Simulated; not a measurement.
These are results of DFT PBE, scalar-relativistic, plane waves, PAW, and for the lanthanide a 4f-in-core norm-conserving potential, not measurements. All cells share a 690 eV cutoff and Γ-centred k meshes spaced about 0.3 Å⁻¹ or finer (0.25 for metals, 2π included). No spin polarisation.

These relaxed cells of TmMg both derive from the hcp lattice, more or less distorted, and differ in how Tm and Mg are arranged on its sites.

Cell 1.

```
CELL_PARAMETERS angstrom
3.35978 0.00000 0.00000
-1.67989 2.90965 0.00000
0.00000 0.00000 11.01811
ATOMIC_POSITIONS crystal
Tm 0.33333 0.66667 0.12807
Tm 0.66667 0.33333 0.87194
Mg 0.66667 0.33333 0.38187
Mg 0.33333 0.66667 0.61813
```

Cell 2.

```
CELL_PARAMETERS angstrom
3.34699 0.00000 0.00000
-1.67349 2.89858 0.00000
0.00000 0.00000 5.55583
ATOMIC_POSITIONS crystal
Tm 0.66667 0.33333 0.50000
Mg 0.00000 0.00000 0.00000
```

Q: Which of the two orders is favoured, and by what margin per atom?

A: Cell 1 (P-3m1) is lower; cell 2 (P-6m2) lies 46 meV/atom higher. Cell 1, 26.9 Å³/atom, no gap on its mesh: Tm is surrounded by 9 Tm at 3.36–3.42 Å and 3 Mg at 3.40 Å; Mg has 9 Mg at 3.25–3.36 Å and 3 Tm at 3.40 Å. Cell 2, 26.9 Å³/atom, no gap on its mesh: around Tm lie 6 Tm at 3.35 Å and 6 Mg at 3.38 Å; Mg is surrounded by 6 Mg at 3.35 Å and 6 Tm at 3.38 Å. Another cell of the search lies lower still, by 95 meV/atom.

Cells relaxed within their symmetry can be saddle points. Other orderings may lie lower.

The lanthanide is trivalent by construction, without f bands, f moments or other valences.

Time and hardware: 3 of the runs behind this (PBE cell relaxation; inputs of 2 to 4 atoms) took 17 s to 2.5 min of wall time each, on one thread of Arm Neoverse V2. Launch command: `dft run input.yaml --threads 1 --pin off --max-ram 2816MiB --backend cpu --events-out ev --progress --plain --runs-dir out`. The hosts were shared, and the program was a development build.
